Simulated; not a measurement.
Surface calculation: hcp Hf (10-10), 6 layers

The slab is cut from the hcp crystal, the stable phase, as relaxed on PAW files (22.36 Å³/atom), with 16 Å of vacuum and a dipole correction:

```yaml
crystal:
  lattice:
    - [3.19811, 0.00000, 0.00000]
    - [0.00000, 5.04930, 0.00000]
    - [0.00000, 0.00000, 22.46250]
  atoms:
    - { symbol: Hf, position: [0.75000, 0.75000, 0.35615] }
    - { symbol: Hf, position: [0.25000, 0.25000, 0.39725] }
    - { symbol: Hf, position: [0.25000, 0.75000, 0.47945] }
    - { symbol: Hf, position: [0.75000, 0.25000, 0.52055] }
    - { symbol: Hf, position: [0.75000, 0.75000, 0.60275] }
    - { symbol: Hf, position: [0.25000, 0.25000, 0.64385] }
```

Level of theory: DFT with r²SCAN, scalar-relativistic, in the program; a Γ-centred 10×7×1 k mesh, Fermi–Dirac smearing of 0.1 eV, no spin polarisation. LAPW: all electrons, basis error target 1 meV/atom; PAW: frozen-core files, cutoff 500 eV.

The bulk energy comes from a cell in the slab's orientation on a 10×7×6 mesh. The surface energy is (E(slab) − N·E(bulk))/2A at zero smearing, the mean of both faces; thin slabs carry quantum-size effects.

Spin–orbit coupling is left out, which matters for the heavy atoms. The PAW files were made under PBE.

Problem. As cut, the LAPW slab lies 4.191 eV above 6 atoms of bulk. What surface energy is that?

Solution. Over two faces of 16.15 Å² it is 129.8 meV/Å², and times 16.02 J/m² per eV/Å² that gives γ = 2.079 J/m².

```json
{"method": "LAPW", "γ as cut (J/m²)": "2.079", "γ relaxed (J/m²)": "2.046", "Φ as cut (eV)": "?", "Φ relaxed (eV)": "?"}
```

Problem. Give the missing entry: row "LAPW", column "Φ as cut (eV)".

Solution. 3.78.

Problem. What belongs in the row "LAPW", column "Φ relaxed (eV)"?

Solution. 3.86.

Problem. How do the spacings between the planes relax?

Solution. From the bottom face up: d12 -6.1 % of 0.923 Å, d23 -3.1 % of 1.846 Å, d34 -0.2 % of 0.923 Å, d45 -3.1 % of 1.846 Å, d56 -6.1 % of 0.923 Å.

Problem. What changes if the vacuum is set to 22 Å?

Solution. LAPW then gives: no gap, work function 3.86 eV; PAW: no gap, work function 3.86 eV.

Problem. A 4f core hole is made on one atom of each kind in every 1×1 cell (PAW hole dataset, neutral cell, valence without spin). What does it cost by layer?

Solution. layer 1 15.91 eV, layer 2 15.54 eV, layer 3 15.57 eV. Shifts between layers mean more than the absolute values, and a whole layer of holes screens otherwise than one hole.

Problem. In the relaxed 1×1 cell, replace the outer, then the middle Hf by Ta, which changes a whole layer. What shift does this Z+1 picture give?

Solution. E(outer) − E(middle) = +0.40 eV by LAPW and +0.41 eV by PAW; a positive value puts the surface line at higher binding energy.

Cost: 13 timed runs behind this (inputs of 4 to 6 atoms) took 24 s to 6.4 min of wall time each (median 3.8 min), on 2 threads of Intel Xeon Platinum 8488C (Sapphire Rapids). Launch command: `dft run input.yaml --threads 2 --pin off --max-ram 4096MiB --backend cpu --events-out ev --progress --plain --runs-dir out`. The hosts were shared, and the program was a development build.
